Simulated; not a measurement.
# BN: a single-point run

The task is a single-point run on BN. The structure is shown as the input types it.

Method: density functional or hybrid calculation with the settings of its input, plane waves (as first typed).

2 further runs of the same task are left out: 2 that didn't finish.

## Step 1: The system as given

Symmetry: F-43m, No. 216, cubic system. Conventional cell: a = 3.610 Å, b = 3.610 Å, c = 3.610 Å, α = 90.00°, β = 90.00°, γ = 90.00°. B (site symmetry -43m) is surrounded by 4 N at 1.56 Å. N (site symmetry -43m) has 4 B at 1.56 Å as nearest neighbours.

Coordinates:

```
CELL_PARAMETERS angstrom
0.00000 1.80483 1.80483
1.80483 0.00000 1.80483
1.80483 1.80483 0.00000
ATOMIC_POSITIONS crystal
B 0.00000 0.00000 0.00000
N 0.25000 0.25000 0.25000
```

## Step 2: The run

Input file input.yaml:

```yaml
crystal:
  lattice:
    - [0.0, 1.8048254497, 1.8048254497]
    - [1.8048254497, 0.0, 1.8048254497]
    - [1.8048254497, 1.8048254497, 0.0]
  atoms:
    - { symbol: B, position: [0.0, 0.0, 0.0] }
    - { symbol: "N", position: [0.25, 0.25, 0.25] }
kpoints:
  mp_grid: { grid: [2, 4, 6] }
hamiltonian:
  xc: r2scan
scf:
  occupations: { method: fixed }
  n_extra_bands: 4
output:
  forces: true
  stress: true
  eigenvalues: true
```

On the command line:

```console
> dft run input.yaml --threads 4 --pin off --max-ram 3686MiB --backend cpu --events-out ev --progress --plain --runs-dir out
```

What happens when this is run?

The program finished normally, with warnings (symmetry narrowed by mesh). Its log warns: «crystal.symmetry: narrowed to the stabiliser of the k-point mesh — unitary ops 24 → 2; excluded 22 operations that carry a point of the 2×4×6 mesh (shift [0, 0 ...»

Look at the input: kpoints.mp_grid.grid is [2, 4, 6]. The mesh doesn't respect the lattice's symmetry: fewer operations survive, and spurious anisotropy appears.

Run again and compare: set kpoints.mp_grid.grid to [8, 8, 8].

Time and hardware: of two timed runs behind this (inputs of 2 atoms), the shorter took 1.2 s of wall time and the longer 1.7 s, on 4 threads (processor not recorded). Of these: r2SCAN single point, 1.7 s. The program was a development build.
